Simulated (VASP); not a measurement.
Set up this calculation in VASP 6.6.1, as the native input.

| Quantity | Value |
| --- | --- |
| Task | single point |
| Functional | PBE |
| Dispersion | D3(BJ) |
| Potentials or basis | VASP PAW PBE potentials, release 64 (Si, H) |
| Cutoff | 250 eV |
| k mesh | 1 × 1 × 1 |
| Occupations | gaussian, width 0.05 eV |
| Spin | no spin polarisation |
| Further INCAR settings | LREAL = Auto; ALGO = Normal; EDIFF = 1e-07; NBANDS = 144; ISYM = 0 |

The structure of Si8H3 lies in POSCAR:

```
Si8H3                                   
1.0
    7.6805938572      7.6805938572      0.0000000000
   -7.6805938572      7.6805938572      0.0000000000
    0.0000000000      0.0000000000     23.4276500000
  Si              H             
    48    18
Selective dynamics
Direct
     0.6957784246666862    0.3011754981526751    0.4071522296127262   T   T   T
     0.8172430022715150    0.6808441801729510    0.4101247896733087   T   T   T
     0.0597213604227262    0.9443737549142622    0.4085522553888927   T   T   T
     0.3053003589675166    0.1946052479276131    0.4306530249836810   T   T   T
     0.9651725937569028    0.5378421050275088    0.4398379489656930   T   T   T
     0.2110560879294541    0.7900996442669604    0.4251920533561532   T   T   T
     0.4602679583184581    0.0337503590160772    0.4445368333704662   T   T   T
     0.5488056111449611    0.4482667624367923    0.4231184706056729   T   T   T
     0.8789338117634935    0.3899616436855014    0.3767250150645966   T   T   T
     0.8765705712638450    0.8722304146471279    0.3738941816164474   T   T   T
     0.1366016214783763    0.1273630268396774    0.3748965563284412   T   T   T
     0.3777532507520611    0.3655142617260238    0.3773763007136328   T   T   T
     0.1136591107684049    0.6261829202747952    0.3774875072280204   T   T   T
     0.3744199670335091    0.8904692545700944    0.3784852921790613   T   T   T
     0.6051202267777949    0.1183319158806753    0.3790891800449485   T   T   T
     0.6251923903483207    0.6184629773269738    0.3756543673672060   T   T   T
     0.0003177047847593    0.2524171184277881    0.3226326508983436   T   T   T
     0.0052568460211800    0.7481177476005624    0.3121800891787862   T   T   T
     0.2518115669471684    0.9976109620987961    0.3132250615071858   T   T   T
     0.4988568923890846    0.2496585585028417    0.3148436201796385   T   T   T
     0.2487446504633866    0.4991444301470395    0.3246995280889502   T   T   T
     0.4974080919104887    0.7543385969815740    0.3239977557264846   T   T   T
     0.7438799677499844    0.0029114304982920    0.3224907329074485   T   T   T
     0.7510419964908529    0.4995476709684082    0.3130677139612782   T   T   T
     0.8731436848506176    0.1265414726071570    0.2643320969517645   T   T   T
     0.8762448383578106    0.6254868624638925    0.2569236939700694   T   T   T
     0.1255735799240345    0.8768362735352229    0.2565009108359362   T   T   T
     0.3752394081762104    0.1247166153045585    0.2572726160100291   T   T   T
     0.1261463662667632    0.3754493268760118    0.2633522209794614   T   T   T
     0.3739443925428750    0.6257681338823413    0.2651730003357884   T   T   T
     0.6243850074896474    0.8739659721796753    0.2632055657520448   T   T   T
     0.6221641089454342    0.3754325048656205    0.2582956153864166   T   T   T
     0.7501454796636206    0.2497604654261111    0.2029257639863998   T   T   T
     0.7483999427507374    0.7517149808882106    0.2023342187035776   T   T   T
     0.9966763730064455    0.0033277068980809    0.2027724148741112   T   T   T
     0.2486791839982916    0.2515823593419604    0.2024344694347354   T   T   T
     0.0026184354524145    0.4981186205345905    0.2021875214321458   T   T   T
     0.2519791095325759    0.7481039370637085    0.2026324645773454   T   T   T
     0.5014710887625963    0.9977015272543923    0.2021755246025362   T   T   T
     0.4967923546615933    0.5029629659120524    0.2031433420590970   T   T   T
     0.8750000000000000    0.3750000000000000    0.1455075519999980   F   F   F
     0.8750000000000000    0.8750000000000000    0.1455075519999980   F   F   F
     0.1250000000000000    0.1250000000000000    0.1455075519999980   F   F   F
     0.3750000000000000    0.3750000000000000    0.1455075519999980   F   F   F
     0.1250000000000000    0.6250000000000000    0.1455075519999980   F   F   F
     0.3750000000000000    0.8750000000000000    0.1455075519999980   F   F   F
     0.6250000000000000    0.1250000000000000    0.1455075519999980   F   F   F
     0.6250000000000000    0.6250000000000000    0.1455075519999980   F   F   F
     0.9516281893000027    0.2983718106999973    0.1067115139999970   F   F   F
     0.7983718106999973    0.4516281893000027    0.1067115139999970   F   F   F
     0.9516281893000027    0.7983718106999973    0.1067115139999970   F   F   F
     0.7983718106999973    0.9516281893000027    0.1067115139999970   F   F   F
     0.2016281893000027    0.0483718106999973    0.1067115139999970   F   F   F
     0.0483718106999973    0.2016281893000027    0.1067115139999970   F   F   F
     0.4516281893000027    0.2983718106999973    0.1067115139999970   F   F   F
     0.2983718106999973    0.4516281893000027    0.1067115139999970   F   F   F
     0.2016281893000027    0.5483718106999973    0.1067115139999970   F   F   F
     0.0483718106999973    0.7016281893000027    0.1067115139999970   F   F   F
     0.4516281893000027    0.7983718106999973    0.1067115139999970   F   F   F
     0.2983718106999973    0.9516281893000027    0.1067115139999970   F   F   F
     0.7016281893000027    0.0483718106999973    0.1067115139999970   F   F   F
     0.5483718106999973    0.2016281893000027    0.1067115139999970   F   F   F
     0.7016281893000027    0.5483718106999973    0.1067115139999970   F   F   F
     0.5483718106999973    0.7016281893000027    0.1067115139999970   F   F   F
     0.2283629735283805    0.7710792948694706    0.4880630063378286   T   T   T
     0.2551639392386448    0.2369092004925308    0.4872548565923653   T   T   T
```

The cell was built by a generator and needn't be a form met in nature.

These files were run (other wordings do the same):

INCAR

```
SYSTEM = Si8H3
PREC = Accurate ; ENCUT = 250
EDIFF = 1E-7 ; ISMEAR = 0
SIGMA = 0.05 ; LREAL = Auto
LASPH = .TRUE. ; NELM = 100
ALGO = Normal ; ISIF = 2
LWAVE = .FALSE. ; LCHARG = .FALSE.
GGA = PE ; IVDW = 12
NBANDS = 144 ; ISYM = 0
LUSENCCL = .FALSE.
```

KPOINTS

```
regular mesh
0
G
  1 1 1
  0 0 0
```

Potentials or basis: VASP PAW PBE potentials, release 64 (Si, H).

The run is started by

```bash
$ cat potpaw_PBE.64/Si/POTCAR potpaw_PBE.64/H/POTCAR > POTCAR
$ mpirun -np 1 vasp_gam > vasp.out
```

It gave:

```yaml
Largest_force: 0.305 eV/Å
Band_gap_on_the_k_mesh: 0.49 eV, direct
Dispersion_energy_per_atom: -0.191 eV
```

Run time: 84 s on 1 × NVIDIA H100 80GB with 1 thread of AMD EPYC 7R13 Processor (Zen 3) (shared host), peak memory 1.6 GiB.
